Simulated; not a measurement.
Structure types of GaAs were relaxed at one common pressure (all-electron LAPW under PBE, scalar-relativistic, no spin polarisation, zero temperature). They take these volumes:

| type | space group | V (Å³/atom) |
| --- | --- | --- |
| rocksalt | Fm-3m | 18.22 |
| CsCl | Pm-3m | 17.62 |
| zincblende | F-43m | 21.83 |
| wurtzite | P6_3mc | 21.81 |
| NiAs | P6_3/mmc | 18.36 |

Problem. At about which pressure, and is the densest type also the lowest in enthalpy?

Solution. 6.1 GPa. The densest is CsCl, and it is 381 meV/atom above zincblende: its gain in pV doesn't pay for its higher energy here.

Run times: 5 timed runs behind this (inputs of 2 to 4 atoms) needed 44 s to 1.7 min of wall time each (median 61 s), on one thread of Arm Neoverse V2. The hosts were shared, and the program was a development build.
